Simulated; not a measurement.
YAgGe: reading a single point

```
Y Ag Ge
1.0
     7.21076    0.00000    0.00000
    -3.60538    6.24470    0.00000
     0.00000    0.00000    4.25999
Y Ag Ge
3 3 3
Direct
  0.58280 0.00000 0.00000
  0.41720 0.41720 0.00000
  0.00000 0.58280 0.00000
  0.33330 0.66670 0.50000
  0.66670 0.33330 0.50000
  0.00000 0.00000 0.00000
  0.24590 0.00000 0.50000
  0.75410 0.75410 0.50000
  0.00000 0.24590 0.50000
```

Method: PBEsol, no spin polarisation; PAW, plane waves to 420 eV, 6×6×8 Γ-centred mesh, fermi-dirac occupations (width 0.032 eV), atoms fixed.

Contacts: Ag–Ge at 2.77 Å: least valence density 0.28 e/Å³ and ELF 0.32 there. Y–Ag at 3.01 Å: least valence density 0.17 e/Å³ and ELF 0.14 there. Ge–Ge at 3.07 Å: least valence density 0.17 e/Å³ and ELF 0.30 there. Both are smooth PAW fields, read partly inside the augmentation spheres.
Forces: The largest is on Ge9 (and as large on other atoms): 0.56 eV/Å, components (-0.28, 0.49, 0.00). It makes 130° with the line to a nearest neighbour, Ag6 at 2.77 Å.
Electronic structure: It is a metal, with about 4.1 states/eV a cell as the mean within 0.25 eV of the Fermi level, mostly Y d (49 %) and Ge p (23 %).
Charges: Bader charges in e: Y +1.54, Ag -1.22 to -0.56, Ge -0.54. In the mean Y gives up most and Ag takes most.
Formation energy: -0.46 eV an atom against the elements' usual phases (free molecules for gases, crystals otherwise, with no correction for O₂ or N₂), so it is bound against them; other compounds may still compete. Relaxing would lower it.

Origin: a known structure type with other elements, at an estimated volume, so it need not be a known compound.

Run time: the run behind this (9 atoms in its input) took 3.2 min of wall time on one thread (processor not recorded). The program was a development build.
